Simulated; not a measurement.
**Which arrangement of a defect in 4H-SiC is lowest?**

Calculated with an electronic-structure code (density functional theory, PAW, plane waves); no spin–orbit coupling unless a column names it. Supercell Si128C127, charge −2, a = 12.312 Å, b = 10.663 Å, c = 20.152 Å, α = 90.00°, β = 90.00°, γ = 90.00°, the single k point (¼, ¼, ¼) without its symmetry partners. All starts hold the same atoms, so total energies compare directly. Each was relaxed with PBEsol in a fixed cell; other functionals are single points on PBEsol atoms.

Starts (places in fractions of the cell):
- start 1: a C vacancy at (0.500, 0.333, 0.469) (h site)
- start 2: a C vacancy at (0.500, 0.500, 0.594) (k site)

Problem. Which start is likely to end lowest, and by about how much?

Solution. PBEsol: start 1, by 0.19 eV over the next; HSE06: start 1, by 0.31 eV over the next.

```
  start  PBEsol energy above the lowest (eV)  HSE06 energy above the lowest (eV)  moment (μB; PBEsol, HSE06)        nearest atoms at the end (Å)
start 1                                 0.00                                0.00                 0 (no spin)  Si 1.30, Si 1.84, Si 1.85, Si 1.86
start 2                                 0.19                                0.31                 0 (no spin)  Si 1.64, Si 1.65, Si 1.77, Si 1.79
```

The functionals agree on the lowest. By HSE06 the Boltzmann weight of the second against the lowest is about 0.03 at 1000 K, before site counts and vibrations. Two or more spare electrons ran without spin, so states with unpaired spins weren't tried; where they sit decides much of these differences.

Nearest atoms count from the first placed atom, else from the first vacant site. Each end is a point of small forces, not tested as a minimum, and a lower structure may exist that no start reached.

Wall-clock times with 255 atoms in the input: PBEsol relaxation (2 runs), 41 to 68 s each; HSE06 single point (2 runs), 2.6 to 4.1 min each. They ran on one NVIDIA GB300 GPU, with 8 to 32 threads of Arm Neoverse V2. Launch command of the longest: `dft run in.yaml --threads 8 --pin off --max-ram 118750MiB --runs-dir r --events-out ev --progress --plain --backend cuda --devices 0,`. The times give a sense of scale, and aren't a controlled comparison. The hosts were shared with other jobs. The program was a development build.
